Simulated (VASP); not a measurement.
Here is a VASP 6.6.1 calculation.

INCAR

```
SYSTEM = TiTe
PREC = Accurate
ENCUT = 520
EDIFF = 1E-6
ISMEAR = 0
SIGMA = 0.02
LREAL = .False.
LASPH = .True.
NELM = 100
ALGO = Normal
ISIF = 2
LWAVE = .False.
LCHARG = .False.
GGA = PE
ICORELEVEL = 1
```

KPOINTS

```
Automatic mesh
0
Gamma
  7 7 7
  0 0 0
```

POSCAR

```
TiTe
1.0
    0.0000000000      3.3105989600      3.3105989600
    3.3105989600      0.0000000000      3.3105989600
    3.3105989600      3.3105989600      0.0000000000
Ti Te
1 1
Direct
    0.0000000000      0.0000000000      0.0000000000
    0.2500000000      0.2500000000      0.2500000000
```

Potentials or basis: VASP PAW PBE potentials, release 64 (Ti_sv, Te).

Run with:

```sh
$ cat potpaw_PBE.64/Ti_sv/POTCAR potpaw_PBE.64/Te/POTCAR > POTCAR
$ mpirun -np 1 vasp_std > vasp.out
```

What does it give for the pressure?

-6.3 GPa.

What does it give for the band gap on the k mesh?

None (metal or under the smearing width).

Core levels (eV, on the scale of the bands):
| atom | levels |
| --- | --- |
| 1 Ti | 1s -4859.8, 2s -528.0, 2p -435.3 |
| 2 Te | 1s -31612.2, 2s -4839.8, 2p -4343.2, 3s -956.0, 3p -794.6, 3d -550.9, 4s -155.5, 4p -105.5, 4d -32.8 |

The run has no spin-orbit coupling, so splittings on Te are missing.

Cost: the VASP run behind this (2 atoms in its input) took 37 s of wall time on one MPI rank of Intel Xeon Platinum 8375C (Ice Lake). The host was shared with other jobs.
